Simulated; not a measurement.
# MgCl2: band gap under strain

Aim: follow the gap of MgCl2, CdCl2 type through these states: -4.7 % strain along z alone; +4.4 % shear in the xy plane; -2.6 % equal strain in all directions. The table at the end shows which levels were run.

Code: an electronic-structure code. PAW datasets, plane waves. Computed at 0 K without zero-point motion; spin polarisation is off.

**1. The cell**

The unstrained cell was relaxed with r2SCAN+rVV10; in each strained cell the atoms were relaxed again with r2SCAN+rVV10. Names of k-points are those of the unstrained zone, where strain can split equivalent points. First state: -4.7 % strain along z alone.

It is trigonal, R-3m (No. 166); conventional cell a = 3.624 Å, c = 16.690 Å, 21.09 Å³ an atom. Near Mg stand 6 Cl at 2.49 Å; near Cl stand 3 Mg at 2.49 Å.

The structure in full:

```cif
data_structure
_symmetry_space_group_name_H-M 'R-3m:H'
_symmetry_Int_Tables_number 166
_cell_length_a 3.6238
_cell_length_b 3.6238
_cell_length_c 16.6896
_cell_angle_alpha 90.000
_cell_angle_beta 90.000
_cell_angle_gamma 120.000
_cell_volume 189.81
loop_
_atom_site_label
_atom_site_type_symbol
_atom_site_symmetry_multiplicity
_atom_site_Wyckoff_symbol
_atom_site_fract_x
_atom_site_fract_y
_atom_site_fract_z
_atom_site_occupancy
Mg1 Mg 3 a 0.00000 0.00000 0.00000 1
Cl1 Cl 6 c 0.00000 0.00000 0.25236 1
```

**2. -4.7 % strain along z alone: PBE**

input.yaml reads:

```yaml
crystal:
  lattice:
    - [1.8119118148, 1.046107774, 5.5632019147]
    - [-1.8119118148, 1.046107774, 5.5632019147]
    - [0.0, -2.0922155481, 5.5632019147]
  atoms:
    - { symbol: Mg, position: [0.0, 0.0, 0.0] }
    - { symbol: Cl, position: [0.2523594123, 0.2523594123, 0.2523594123] }
    - { symbol: Cl, position: [0.7476405877, 0.7476405877, 0.7476405877] }
kpoints:
  mp_grid: { grid: [8, 8, 8] }
  band_path:
    path:
      - [0.0, 0.0, 0.0]
      - [0.5, 0.5, 0.5]
      - [0.8119287584, 0.1880712416, 0.5]
      - [0.5, -0.1880712416, 0.1880712416]
      - [0.5, 0.0, 0.0]
      - [0.3440356208, -0.3440356208, 0.0]
      - [0.6559643792, 0.0, 0.3440356208]
      - [0.5, 0.0, 0.5]
    npoints: 1
hamiltonian:
  xc: pbe
scf:
  occupations: { method: fermi_dirac, width: 0.02 }
  n_extra_bands: 4
output:
  forces: true
  stress: true
  eigenvalues: true
```

Run with:

```bash
> dft run input.yaml --threads 4 --pin off --max-ram 3686MiB --backend cpu --events-out ev --progress --plain --runs-dir out
```

The runs that follow: -4.7 % strain along z alone: r2SCAN; -4.7 % strain along z alone: HSE06; +4.4 % shear in the xy plane: PBE; +4.4 % shear in the xy plane: r2SCAN; +4.4 % shear in the xy plane: HSE06; -2.6 % equal strain in all directions: PBE; -2.6 % equal strain in all directions: r2SCAN; -2.6 % equal strain in all directions: HSE06.

What does the calculation give?

The runs gave:

Least gap in eV (negative: overlap):

| state | PBE | r2SCAN | HSE06 |
| --- | --- | --- | --- |
| -4.7 % strain along z alone | 5.45 | 6.32 | 6.85 |
| +4.4 % shear in the xy plane | 5.54 | 6.40 | 6.94 |
| -2.6 % equal strain in all directions | 5.85 | 6.74 | 7.26 |

In words: Where both were run, the HSE06 gap lies +1.40 to +1.42 eV from PBE's, each on its own k points. In PBE the gap is least under -4.7 % strain along z alone (5.45 eV) and largest under -2.6 % equal strain in all directions (5.85 eV).

Wall-clock times with 3 atoms in the input: PBE single point (3 runs), 1 to 3.6 s each; r2SCAN single point (3 runs), 2.1 to 7.2 s each; HSE06 single point (3 runs), 42 to 60 s each. They ran on 4 threads of Intel Xeon Platinum 8488C (Sapphire Rapids). This isn't a like-for-like benchmark. The hosts were shared, and the program was a development build.
